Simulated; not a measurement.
This run works on a generated trial structure, not on a known crystal.

Input and command of a plane-wave DFT calculation:

```yaml
crystal:
  lattice:
    - [2.185483787, 1.2617896527, 4.4511845784]
    - [-2.185483787, 1.2617896527, 4.4511845784]
    - [0.0, -2.5235793055, 4.4511845784]
  atoms:
    - { symbol: Mn, position: [0.5, 0.5, 0.0] }
    - { symbol: Mn, position: [0.0, 0.5, 0.5] }
    - { symbol: Mn, position: [0.5, 0.0, 0.5] }
    - { symbol: Al, position: [0.5, 0.5, 0.5] }
basis:
  ecutwfc: 420
kpoints:
  mp_grid: { grid: [12, 12, 12] }
hamiltonian:
  xc: pbe
scf:
  occupations: { method: gaussian, width: 0.1 }
output:
  forces: true
  stress: true
  eigenvalues: true
relax:
  adjacent_minimum: "off"
  f_tol: 0.01
  max_steps: 80
  cell: { stress_tol: 0.05 }
```

```bash
dft run input.yaml --threads 1 --pin off --max-ram 2560MiB --backend cpu --events-out ev --progress --plain --runs-dir out
```

Processor: Arm Neoverse V2, 1 thread, on a host shared with other jobs.

Problem. How long does it run, and how much memory does it take?

Solution. About 90 s, peak memory 0.58 GiB. It solves 29 bands at 189 k points (after reduction by symmetry) with about 1485 plane waves (on the last cell), in 20 SCF iterations over 4 ionic steps.
